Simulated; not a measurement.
# Native point defects of rocksalt MgO under both growth limits

Calculated with an electronic-structure code (density functional theory, PAW, plane waves); no spin–orbit coupling unless a column names it. Supercell of about 64 atoms, the single k point (¼, ¼, ¼) without its symmetry partners; each charge state relaxed with PBEsol, HSE06 on those atoms; monopole and alignment terms included (assumed dielectric constant 9.8). The valence top and gap of the host come from its small cell on a dense mesh, with the band extrema sought between the mesh points, lined up by the mean potential; the HSE06 gap is 6.46 eV and the formation enthalpy of one formula unit from the elements ΔH = -5.60 eV. E₀ is the formation energy with both elements as reservoirs and the Fermi level at the valence top. States whose charge sits in a host band, or whose spin is in doubt, are left out.

```tsv
defect	change in Mg atoms	change in O atoms	charge q	E₀ (eV)	moment (μB)	nearest atoms at the end (Å)
Mg started at a second open point	1	0	+2	-0.95	0 (no spin)	O 1.84, O 1.84, O 1.84
Mg started on an O site	1	-1	+3	2.71	1.0	O 1.90, O 1.90, O 1.90
Mg started on an O site	1	-1	+2	4.82	0 (no spin)	O 1.96, O 1.96, O 1.96
Mg started on an O site	1	-1	+1	10.60	1.0	O 2.00, O 2.00, O 2.09
O started on a Mg site	-1	1	0	10.34	2.0	O 1.37, O 2.30, O 2.31
O started on a Mg site	-1	1	−1	12.61	3.0	O 2.24, O 2.24, O 2.24
O started on a Mg site	-1	1	−2	15.75	2.0	O 2.06, O 2.06, O 2.06
a Mg vacancy	-1	0	−2	11.41	0 (no spin)	O 2.23, O 2.23, O 2.23
an O vacancy	0	-1	+2	0.70	0 (no spin)	Mg 2.27, Mg 2.27, Mg 2.27
an O vacancy	0	-1	+1	3.18	1.0	Mg 2.20, Mg 2.20, Mg 2.20
an O vacancy	0	-1	0	6.97	0 (no spin)	Mg 2.12, Mg 2.12, Mg 2.12
an added O started as a split pair with an O atom	0	1	0	2.61	0 (no spin)	O 1.42, Mg 1.92, Mg 1.92
an added O started as a split pair with an O atom	0	1	−1	8.05	1.0	Mg 1.85, Mg 1.85, Mg 1.85
an added O started as a split pair with an O atom	0	1	−2	12.94	0 (no spin)	Mg 1.84, Mg 1.84, Mg 1.84
```

The crystal is stable while Δμ(Mg) + Δμ(O) = ΔH with both Δμ ≤ 0 (other compounds ignored), and E = E₀ − ΣΔn·Δμ + q·E_F.

At the Mg-rich limit (Δμ(Mg) = 0.00, Δμ(O) = -5.60 eV) with the Fermi level at the valence top (0.00 eV), which two kinds of defect in the table cost least?

an O vacancy, q = +2: -4.90 eV; Mg started on an O site, q = +3: -2.89 eV. A negative energy means that this defect forms freely, so the Fermi level can't be held there under these conditions.

At the Mg-rich limit (Δμ(Mg) = 0.00, Δμ(O) = -5.60 eV) with the Fermi level at mid-gap (3.23 eV), which two kinds of defect in the table cost least?

an O vacancy, q = +1: 0.81 eV; a Mg vacancy, q = −2: 4.95 eV. For the first, exp(−E/kT) is about 8e-05 a site at 1000 K, without vibrational entropy.

At the O-rich limit (Δμ(Mg) = -5.60, Δμ(O) = 0.00 eV) with the Fermi level at the valence top (0.00 eV), which two kinds of defect in the table cost least?

an O vacancy, q = +2: 0.70 eV; an added O started as a split pair with an O atom, q = 0: 2.61 eV. For the first, exp(−E/kT) is about 0.0003 a site at 1000 K, without vibrational entropy.

At the O-rich limit (Δμ(Mg) = -5.60, Δμ(O) = 0.00 eV) with the Fermi level at mid-gap (3.23 eV), which two kinds of defect in the table cost least?

a Mg vacancy, q = −2: -0.65 eV; an added O started as a split pair with an O atom, q = 0: 2.61 eV. A negative energy means that this defect forms freely, so the Fermi level can't be held there under these conditions.

Listed in one or two charges only, so possibly lower in others: Mg started at a second open point; a Mg vacancy.

The answers range over the table alone; defects and charges missing from it could lie lower. One k point, a small cell and PBEsol atoms leave errors of several tenths of an eV, and HSE06's gap error moves the conduction edge.

Growth conditions decide which vacancy dominates at mid-gap: the oxygen vacancy under Mg-rich conditions, the magnesium vacancy under O-rich ones. The oxygen vacancy is a deep donor, since its electrons occupy a cavity state held by the Madelung potential of the surrounding cations. Both its charge transitions fall in the middle part of the gap, so it traps electrons rather than supplying them to the conduction band. As those electrons are removed, the nearest Mg moves outward from 2.12 to 2.20 and 2.27 Å, because less charge remains to screen the repulsion between the cations and the empty site.

Neutral added oxygen instead forms a peroxide-like pair, with an O–O distance of 1.42 Å. Extra electrons enter its antibonding orbital and break the bond, which helps explain why the singly negative state is never the lowest of the three computed.

Nor do O-rich conditions promise p-type conduction: near the valence top the doubly charged oxygen vacancy is cheaper than the magnesium vacancy and would compensate holes.

Time and hardware: 18 of the runs behind this (HSE06 single point; inputs of 2 to 65 atoms) took 3.9 s to 3.8 min of wall time each (median 17 s), on 2 to 8 threads of various AMD EPYC and Arm Neoverse processors, plus one NVIDIA GB200 or GB300 or H100 GPU for 15 of the runs. The machines were shared, and the program was a development build.
